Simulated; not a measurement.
## Relaxing ZrPbO4

Theory: DFT PBE, scalar-relativistic, plane waves, PAW. Cutoff 420 eV, Γ-centred k mesh, Gaussian smearing, no spin polarisation in the final step.

ZrPbO4 was placed on the zircon structure type (I4_1/amd, No. 141), with Pb in place of Zr, Zr in place of Si, at a guessed volume.

```xyz
12
Lattice="-3.6477 3.6477 3.3033 3.6477 -3.6477 3.3033 3.6477 3.6477 -3.3033" Properties=species:S:1:pos:R:3 pbc="T T T"
Zr    3.6477    0.0000    1.6516
Zr    0.0000    0.0000    3.3033
Pb    0.0000    3.6477    1.6516
Pb    0.0000    0.0000    0.0000
O     3.6477    2.3032   -1.1819
O     4.9923    0.0000    0.4697
O     0.0000    1.3445    2.1214
O     2.3032    0.0000    0.4697
O     3.6477    1.3445    2.8335
O     1.3445    0.0000    4.4852
O     3.6477   -1.3445    2.8335
O     2.3032    3.6477    1.1819
```

Cell and atoms relax at zero pressure; the relaxation can't lower the symmetry of the start. After a coarse first stage the cell is made exact in the group found at 0.06 Å.

The zero of energy is the elements' standard structures at the same level (O₂ as a molecule); no fitted shifts are applied.

Problem. Describe the relaxed structure.

Solution. It keeps I4_1/amd (No. 141), but not the shape of the type it started on. Conventional cell: a = 7.038 Å, c = 7.292 Å. Around Zr lie 4 O at 1.96 Å; Pb is coordinated by 4 O at 2.13 Å and 4 O at 2.73 Å; around O lie 1 Zr at 1.96 Å and 1 Pb at 2.13 Å.

```
Zr Pb O
1.0
    -3.51912    3.51912    3.64578
     3.51912   -3.51912    3.64578
     3.51912    3.51912   -3.64578
Zr Pb O
2 2 8
Direct
  0.25000 0.75000 0.50000
  0.50000 0.50000 0.00000
  0.75000 0.25000 0.50000
  0.00000 0.00000 0.00000
  0.11266 0.31799 0.79467
  0.06799 0.77331 0.70533
  0.52331 0.31799 0.20533
  0.06799 0.36266 0.29467
  0.63734 0.93201 0.70533
  0.68201 0.88734 0.20533
  0.22669 0.93201 0.29467
  0.68201 0.47669 0.79467
```

Problem. What are its volume, energy, density and gap?

Solution. The volume per atom is 15.05 Å³ and the density is 6.66 g/cm³. The energy over the elements is -1.794 eV/atom. The gap on the 6×6×6 mesh is 1.21 eV.

The final run used a 6×6×6 mesh on its 12-atom cell and 0.02 eV smearing. Spin–orbit coupling is left out. Symmetry constrained the relaxation, so the result can be a saddle point.

Cost: 3 runs of about 2.6 core-minutes in all, on Intel Xeon Platinum 8223CL (Skylake/Cascade Lake) (shared hosts).